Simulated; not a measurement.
Runs of the program on CrF2. The structure is monoclinic, space group C2/m (No. 12). Conventional cell: a = 5.364 Å, b = 3.288 Å, c = 3.782 Å, α = 90.00°, β = 90.04°, γ = 90.00°. Cr (site symmetry 2/m) has 6 F at 2.00 to 2.22 Å as nearest neighbours. Around F (site symmetry m) lie 3 Cr at 2.00 to 2.22 Å. The cell comes from a database or a generator and needn't be the stable form of this composition.

```csv
level,spin,U,gap on the mesh (eV),pressure (GPa),moment (μB),largest force (eV/Å)
PBEsol+U,"collinear, ferrimagnetic start",Cr d U = 7 eV,3.30,7.3,0.00,(a)
PBEsol+U,"collinear, antiferromagnetic start",Cr d U = 2 eV,0.90,2.6,0.00,(b)
PBE+U,"collinear, antiferromagnetic start",Cr d U = 2 eV,1.07,8.6,0.00,1.35
PBE+U,"collinear, ferrimagnetic start",Cr d U = 2 eV,1.07,8.6,0.00,1.35
```

Alike in all rows: task single point; potentials or basis built-in PAW; cell another cell of the same crystal, with 6 atoms; k mesh 6 × 6 × 4; cutoff (eV) 420; smearing gaussian 0.05 eV.

Estimate the missing entries.

(a) 1.25; (b) 1.46.

Caveats: the magnetic or orbital state may not be the lowest; forces of over 1 eV/Å show positions far from the minimum, so gaps and moduli don't describe the material at rest; the PAW data sets come from PBE, with cores solved anew for the run's functional, which leaves a small shift of forces and pressure (some runs).

A k mesh can miss the band edges.

Wall-clock times with 6 atoms in the input: PBE+U single point (2 runs), 7.1 to 17 s each; PBEsol+U single point (2 runs), 6.2 to 59 s each. They ran on 2 threads of Arm Neoverse V2. The times give a sense of scale, and aren't a controlled comparison. The hosts were shared with other jobs. The program was a development build.
